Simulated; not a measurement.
**ZnCd5O6: computed properties**

Computed with DFT PBE, scalar-relativistic, plane waves, PAW.

Settings: cutoff 420 eV, Γ-centred mesh 12×12×4 on the computed 12-atom cell, Gaussian smearing of 0.10 eV; no spin polarisation.

The structure is relaxed at this level of theory with its symmetry kept, and needn't be the ground state of this composition.

```cif
data_structure
_symmetry_space_group_name_H-M 'P4/mmm'
_symmetry_Int_Tables_number 123
_cell_length_a 3.3432
_cell_length_b 3.3432
_cell_length_c 14.0240
_cell_angle_alpha 90.000
_cell_angle_beta 90.000
_cell_angle_gamma 90.000
_cell_volume 156.74
loop_
_atom_site_label
_atom_site_type_symbol
_atom_site_symmetry_multiplicity
_atom_site_Wyckoff_symbol
_atom_site_fract_x
_atom_site_fract_y
_atom_site_fract_z
_atom_site_occupancy
Zn1 Zn 1 d 0.50000 0.50000 0.50000 1
Cd1 Cd 1 a 0.00000 0.00000 0.00000 1
Cd2 Cd 2 h 0.50000 0.50000 0.17230 1
Cd3 Cd 2 g 0.00000 0.00000 0.34102 1
O1 O 2 g 0.00000 0.00000 0.17103 1
O2 O 2 h 0.50000 0.50000 0.34794 1
O3 O 1 b 0.00000 0.00000 0.50000 1
O4 O 1 c 0.50000 0.50000 0.00000 1
```

| Property | Result |
| --- | --- |
| Space group | P4/mmm (No. 123) |
| Volume per atom | 88.1 bohr³ |
| Formation energy from the elements' standard states (uncorrected) | -1.023 eV/atom |
| Kohn–Sham band gap | none (metal) |
| Density of states at the Fermi level | 0.1 states/eV per cell |
| Orbital (Löwdin) character within 0.5 eV of the Fermi level | O 2p 84 %, Cd 4d 10 % |

Another cell of ZnCd5O6 relaxed alike, in P-4m2, lies 31 meV/atom lower, so this cell isn't the stable form at this level.

The cell was found from a structure generator's guess, not taken from experiment. Löwdin shares on free-atom orbitals overweight diffuse shells.

Wall time of the runs with 12 atoms in the input, where recorded: PBE single point, 5.1 min; PBE cell relaxation (2 runs), 5.9 to 8.8 min each. They ran on one thread of AMD EPYC (Zen 3). Launch command: `dft run input.yaml --threads 1 --pin off --max-ram 2560MiB --backend cpu --events-out ev --progress --plain --runs-dir out`. The times give a sense of scale, and aren't a controlled comparison. The hosts were shared, and the program was a development build.
